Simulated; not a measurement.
## Energy, volume and coordination in Mg₃S₂

These are results of DFT PBE, scalar-relativistic, plane waves, PAW, not measurements. All cells share a 420 eV cutoff and Γ-centred k meshes spaced at most about 0.3 Å⁻¹ (about 0.25 or finer for metals, 2π included). No spin polarisation.

All energies are static (0 K, no zero-point motion). Rows are sorted by volume; energies count from the lowest form computed. Coordination counts S atoms around Mg (those within 1.25 times the shortest such distance or 1.15 times the sum of covalent radii, 1.27 where that leaves under three; a plus sign parts nearer from farther groups; the shortest distance is added where it exceeds 1.18 times the sum of covalent radii; a slash parts the counts of unlike sites). The table shows 5 of 6 forms computed.

```csv
row,form,source,atoms,coordination,V (Å³/atom),gap on mesh (eV),ΔE (meV/atom)
1,"anti-tetradymite type, R-3m",invented,5,Mg 3/6,19.9,0.14,0
2,P6_3/mmc,invented,10,Mg 3/6,21.0,0.35,47
3,P6_3/m,invented,10,Mg 3,22.2,1.24,201
4,P6_3/mmc,invented,10,Mg 2/3+1,23.7,0.38,179
5,P-3m1,invented,5,Mg 4/6 from 4.1 Å,29.0,0.04,?
```

The cell of row 5:

```
CELL_PARAMETERS angstrom
4.14677 0.00000 0.00000
-2.07339 3.59121 0.00000
0.00000 0.00000 9.74316
ATOMIC_POSITIONS crystal
Mg 0.00000 0.00000 0.00000
Mg 0.33333 0.66667 0.61417
Mg 0.66667 0.33333 0.38583
S 0.33333 0.66667 0.34736
S 0.66667 0.33333 0.65263
```

Q: Estimate the missing energy, and say where the row ranks.

A: 220 meV/atom, which puts it above row 3, the highest in the table. Counting S atoms around Mg, row 5 has Mg 4/6 from 4.1 Å and the lowest form (row 1) has Mg 3/6.

An observed structure of this formula, if there is one, may be missing.

For metals, differences of a few meV/atom aren't resolved. No dispersion correction is applied, so the spacing and binding between layers, chains or molecules are poorly described (P-3m1), and this can change margins and order among such cells. Kohn–Sham gaps at this level usually fall short of measured ones. Cells relaxed within their symmetry can be saddle points. Some structure types and database cells were kept out of the candidates from the start, so a known form may be missing.

The six S neighbours that row 5 lists for one Mg site start at 4.1 Å, far beyond a Mg–S bond, so that Mg is barely bound to sulfur. This explains how the form can lie highest despite its nominal 4/6 coordination. The two lowest forms are also the densest and combine three- and six-coordinate Mg, as expected where ionic attraction favours compact packing. Energy doesn't follow volume throughout, however: row 3 is denser than row 4 yet lies above it.

With Mg²⁺ and S²⁻, the formula leaves two electrons per unit beyond charge balance. They must occupy Mg-derived or interstitial states, and in row 5 they probably stay largely on the weakly bound Mg, making it close to neutral. How these electrons localise or pair probably also shapes the gap, which is no guide to stability here: row 3 has the widest gap but a high energy. The ranking doesn't show that any form would survive decomposition into rock-salt MgS and Mg metal, the natural outcome for such a magnesium-rich composition.
